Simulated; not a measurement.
# Rb$_{3}$Bi: relaxation of cell and atoms

These are results of DFT, PBE, PAW with the program's default frozen-core files, scalar-relativistic, not measurements.

Command: `dft run input.yaml --threads 1 --pin off --max-ram 3072MiB --backend cpu --events-out ev --progress --plain --runs-dir out` The run took about 30 s on 1 thread of a shared machine.

```yaml
crystal:
  lattice:
    - [0.0, 4.0563269165, 4.0563269165]
    - [4.0563269165, 0.0, 4.0563269165]
    - [4.0563269165, 4.0563269165, 0.0]
  atoms:
    - { symbol: Bi, position: [0.0, 0.0, 0.0] }
    - { symbol: Rb, position: [0.5, 0.5, 0.5] }
    - { symbol: Rb, position: [0.25, 0.25, 0.25] }
    - { symbol: Rb, position: [0.75, 0.75, 0.75] }
kpoints:
  mp_grid: { grid: [7, 7, 7] }
scf:
  occupations: { method: fermi_dirac, width: 0.05 }
hamiltonian:
  xc: pbe
  pseudopotentials: { kind: paw }
output:
  forces: true
  stress: true
relax:
  f_tol: 0.005
  max_steps: 80
  cell: {}
```

Spin–orbit coupling is left out, though it moves levels of the heavy atoms by tenths of an eV or more.

The cell is built from the D03 type as a first guess.

The cutoff is 420 eV; energies and pressures of the walk include the program's estimate of the Pulay term.

Each frame lists the cell vectors (Å), then Cartesian positions (Å); symmetry keeps all forces zero. Free energies count from the first step, -22198.8631 eV.

The walk took 8 evaluations in all; steps that aren't listed are left out.

Step 1: E = 0.0 meV, P = 7.58 GPa

```
cell 0.0000 4.0563 4.0563 4.0563 0.0000 4.0563 4.0563 4.0563 0.0000
Bi    0.0000    0.0000    0.0000
Rb    4.0563    4.0563    4.0563
Rb    2.0282    2.0282    2.0282
Rb    6.0845    6.0845    6.0845
```

Step 2:

```
cell 0.0000 4.2541 4.2541 4.2541 0.0000 4.2541 4.2541 4.2541 0.0000
Bi    0.0000    0.0000    0.0000
Rb    4.2541    4.2541    4.2541
Rb    2.1270    2.1270    2.1270
Rb    6.3811    6.3811    6.3811
```

Step 3: E = -937.8 meV, P = 0.98 GPa

```
cell 0.0000 4.4402 4.4402 4.4402 0.0000 4.4402 4.4402 4.4402 0.0000
Bi    0.0000    0.0000    0.0000
Rb    4.4402    4.4402    4.4402
Rb    2.2201    2.2201    2.2201
Rb    6.6604    6.6604    6.6604
```

Step 4: E = -974.9 meV, P = 0.19 GPa

```
cell 0.0000 4.5277 4.5277 4.5277 0.0000 4.5277 4.5277 4.5277 0.0000
Bi    0.0000    0.0000    0.0000
Rb    4.5277    4.5277    4.5277
Rb    2.2639    2.2639    2.2639
Rb    6.7916    6.7916    6.7916
```

Step 5: E = -976.4 meV, P = 0.00 GPa

```
cell 0.0000 4.5499 4.5499 4.5499 0.0000 4.5499 4.5499 4.5499 0.0000
Bi    0.0000    0.0000    0.0000
Rb    4.5499    4.5499    4.5499
Rb    2.2749    2.2749    2.2749
Rb    6.8248    6.8248    6.8248
```

Step 6: E = -989.0 meV, P = 0.15 GPa (the cell of the step before, solved again on a basis chosen afresh, hence the jump)

Q: Give the energy, pressure of step 2.

A: E = -668.5 meV, P = 3.34 GPa
```
Bi    0.0000    0.0000    0.0000
Rb    4.2541    4.2541    4.2541
Rb    2.1270    2.1270    2.1270
Rb    6.3811    6.3811    6.3811
```

Q: How does the relaxation end?

A: It converges, with a = 9.136 Å, b = 9.136 Å, c = 9.136 Å, α = 90.00°, β = 90.00°, γ = 90.00° (conventional cell, space group Fm-3m). The last solve (on a basis chosen afresh for the final cell, so its energy is not quite comparable) gives E = -990.2 meV, P = 0.03 GPa:
```
cell 0.0000 4.5681 4.5681 4.5681 0.0000 4.5681 4.5681 4.5681 0.0000
Bi    0.0000    0.0000    0.0000
Rb    4.5681    4.5681    4.5681
Rb    2.2840    2.2840    2.2840
Rb    6.8521    6.8521    6.8521
```
